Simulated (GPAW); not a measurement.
CrF2:

```
Cr F
1.0
     3.03648    0.00000    0.00000
    -1.51824    2.62967    0.00000
     0.00000    0.00000    4.89848
Cr F
1 2
Direct
  0.00000 0.00000 0.00000
  0.33333 0.66667 0.25200
  0.66667 0.33333 0.74800
```

Measurements of this composition are mostly on another form, of space group No. 14.

Base run:

| Item | Value |
| --- | --- |
| Program | GPAW 26.7.0 |
| Functional | revPBE |
| Potentials or basis | the program's PAW data sets (release 1.2.1) made for this functional |
| Cutoff | 800 eV |
| Basis | pw |
| k mesh | 7 × 7 × 5 |
| Occupations | fermi-dirac, width 0.05 eV |
| Spin | collinear spin, ferromagnetic start |
| Starting moments | [3.0, 0.0, 0.0] μB |

Its results: pressure 3.4 GPa; net moment 4.00 μB per cell; site moments Cr +3.50; F +0.04 μB; largest force 0.883 eV/Å.

After a change of settings the same cell gave: pressure 4.3 GPa; net moment 4.00 μB per cell; site moments Cr +3.51; F +0.04 μB; largest force 0.827 eV/Å. Which change was it?
A. functional from revPBE to LDA
B. functional from revPBE to PBEsol; potentials or basis from the program's PAW data sets (release 1.2.1) made for this functional to PAW data sets generated in the run's folder for this functional
C. functional from revPBE to RPBE

C.

Caveats: a cell with one magnetic atom can't hold antiferromagnetic order, which such compounds often take.

Runs at the PBE level aren't shown here.

Wall time of the runs with 3 atoms in the input: LDA band structure, 53 s; revPBE band structure, 56 s; RPBE band structure, 56 s; PBEsol band structure, 60 s. They ran on one thread of Intel Xeon 6975P-C (Granite Rapids). The times give a sense of scale, and aren't a controlled comparison. The hosts were shared with other jobs, which can slow a run.
